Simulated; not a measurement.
Bulk crystal (LaGa$_{2}$) after relaxation:

Space group P6/mmm (No. 191). a = 4.332 Å, b = 4.332 Å, c = 4.460 Å, α = 90.00°, β = 90.00°, γ = 120.00°
```
atom  site  symmetry       x       y       z
  La    1a     6/mmm  0.0000  0.0000  0.0000
  Ga    2d      -6m2  0.3333  0.6667  0.5000
```

Miller indices refer to the conventional cell of P6/mmm (No. 191), a = 4.332 Å, b = 4.332 Å, c = 4.460 Å, α = 90.00°, β = 90.00°, γ = 120.00°.

The (100) slab of 9 planes, 10.0 Å thick with 15 Å of vacuum as cut; outer planes Ga (top) and La (bottom).

Theory: DFT PBE, scalar-relativistic, plane waves, PAW. Plane waves to 420 eV, a k mesh through Γ of 8×8×1 on the computed 9-atom cell and Gaussian smearing (0.10 eV); no spin polarisation. A dipole correction removes the field between periodic images along c.

Results for the relaxed slab:

```
Surface energy (mean of both faces)   : 1.29 J/m²
Work function                         : 4.20 eV (top), 2.36 eV (bottom)
Dipole of the slab along +c, per cell : -0.20 e·Å
```

Relaxation lowers the energy by 0.131 J/m² a face; the largest move is 0.313 Å.

```csv
plane (bottom to top),atoms,"spacing to next, bulk (Å)",relaxed (Å),change (%)
1,La,1.251,0.760,-39.2
2,Ga,1.251,1.435,+14.7
3,Ga,1.251,1.244,-0.5
4,La,1.251,1.256,+0.4
5,Ga,1.251,1.233,-1.4
6,Ga,1.251,1.249,-0.1
7,La,1.251,1.261,+0.8
8,Ga,1.251,1.135,-9.2
9,Ga,,,
```

Slabs this thin can still miss converged surface energies by a few hundredths of a J/m² and work functions by about a tenth of an eV.

Spin-orbit coupling is left out, which matters for the bands of heavy elements. The AlB2 structure is a prototype's; whether LaGa2 takes it wasn't checked. The electron density reaches far into the vacuum, where a semilocal potential decays too fast, so work functions are less certain.

γ = (E_slab − N·E_bulk)/2A = 3.104 eV / (2 × 19.32 Å²) = 80.3 meV/Å² = 1.29 J/m², with N = 9 atoms. The faces differ by 1.83 eV because the slab carries a dipole: a dipole layer of p per area A shifts the vacuum level by e·p/(ε0·A) = 180.95 V·Å × 0.1959 e·Å / 19.32 Å² = 1.83 eV.

The two faces differ mainly in which element lies outermost. Lanthanum gives up charge to the gallium network, so an exposed La plane leaves positive charge on the outside and lowers the bottom work function to 2.36 eV, while the Ga face keeps 4.20 eV. Because the interior is metallic and screens fields, the slab dipole reflects two unlike surface dipoles rather than a bulk polarisation.

The cut also severs the Ga–Ga bonds that cross the La planes, leaving zigzag Ga chains at both ends. On the bottom face the outer La sinks towards the Ga beneath it, closing the first spacing by 39.2 %, probably to regain Ga contact and screening. The next spacing opens by 14.7 %, which suggests that the chain there buckles more strongly, whereas the bare chain on top flattens. Deeper spacings stay within 1.4 % of bulk, so the rearrangement is confined to the surfaces. The mean surface energy does not show which termination is the more stable.

Wall time of the runs, where recorded: PBE cell relaxation (3 atoms), 16 s; PBE single point (2 runs, 3 to 9 atoms), 4.7 to 37 s each; PBE relaxation (9 atoms), 3.1 min. They ran on 4 threads of Arm Neoverse V1. Launch command: `dft run input.yaml --threads 4 --pin off --max-ram 10240MiB --backend cpu --events-out ev --progress --plain --runs-dir out`. The times give a sense of scale, and aren't a controlled comparison. The hosts were shared, so the times are rough. The program was a development build.
